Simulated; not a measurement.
Method: DFT PBE, scalar-relativistic, plane waves, PAW. Settings: cutoff 420 eV, Γ-centred meshes spaced at most about 0.3 Å⁻¹, and about 0.25 Å⁻¹ or finer for metals (2π included), Gaussian smearing. No spin polarisation.

These are static total energies at zero pressure.

Two forms of Zr2BiN2 were relaxed alike.

A.

```cif
data_structure
_symmetry_space_group_name_H-M 'P4_2/mmc'
_symmetry_Int_Tables_number 131
_cell_length_a 5.1600
_cell_length_b 5.1600
_cell_length_c 6.6228
_cell_angle_alpha 90.000
_cell_angle_beta 90.000
_cell_angle_gamma 90.000
_cell_volume 176.34
loop_
_atom_site_label
_atom_site_type_symbol
_atom_site_symmetry_multiplicity
_atom_site_Wyckoff_symbol
_atom_site_fract_x
_atom_site_fract_y
_atom_site_fract_z
_atom_site_occupancy
Zr1 Zr 4 m 0.25585 0.50000 0.00000 1
Bi1 Bi 2 e 0.00000 0.00000 0.75000 1
N1 N 4 k 0.50000 0.12303 0.00000 1
```

B.

```cif
data_structure
_symmetry_space_group_name_H-M 'P4/mmm'
_symmetry_Int_Tables_number 123
_cell_length_a 3.9071
_cell_length_b 3.9071
_cell_length_c 7.2761
_cell_angle_alpha 90.000
_cell_angle_beta 90.000
_cell_angle_gamma 90.000
_cell_volume 111.08
loop_
_atom_site_label
_atom_site_type_symbol
_atom_site_symmetry_multiplicity
_atom_site_Wyckoff_symbol
_atom_site_fract_x
_atom_site_fract_y
_atom_site_fract_z
_atom_site_occupancy
Zr1 Zr 2 e 0.50000 0.00000 0.50000 1
Bi1 Bi 1 a 0.00000 0.00000 0.00000 1
N1 N 2 g 0.00000 0.00000 0.66966 1
```

Problem. Which is lower in energy, and by how much?

Solution. B is lower, by 147 meV/atom. A has space group P4_2/mmc (No. 131), 17.6 Å³/atom and no gap on its mesh; B has space group P4/mmm (No. 123), 22.2 Å³/atom and no gap. Counting N atoms around Bi and Zr (those within 1.25 times the shortest such distance or 1.15 times the sum of covalent radii; the shortest distance is added where it is long for a bond), A has Zr 2, Bi 8 from 3.1 Å and B has Zr 4, Bi 2. A holds N–N pairs (shortest 1.27 Å); in B the shortest N–N distance is 2.47 Å. The lower one is the more open, so pressure narrows the difference. In A, Zr is surrounded by 2 N at 2.32 Å, 2 Zr at 2.52–2.64 Å and 4 Bi at 3.34 Å; around Bi lie 8 N at 3.13 Å, 2 Bi at 3.31 Å and 8 Zr at 3.34 Å; N has 1 N at 1.27 Å, 2 Zr at 2.32 Å and 4 Bi at 3.13 Å. In B, Zr has 4 N at 2.31 Å and 4 Zr at 2.76 Å; Bi is surrounded by 2 N at 2.40 Å; N has 4 Zr at 2.31 Å, 1 Bi at 2.40 Å and 1 N at 2.47 Å. Both come from invented guesses. The lowest form computed isn't among them: it has space group P4/mmm (No. 123), 17.6 Å³/atom and lies 299 meV/atom below the best shown.

These runs have no spin–orbit coupling, which can matter for Bi. A magnetic state wasn't ruled out in cells without spin, among them P4/mmm. Cells relaxed within their symmetry can be saddle points. Some structure types and database cells were kept out of the candidates from the start, so a known form may be missing.
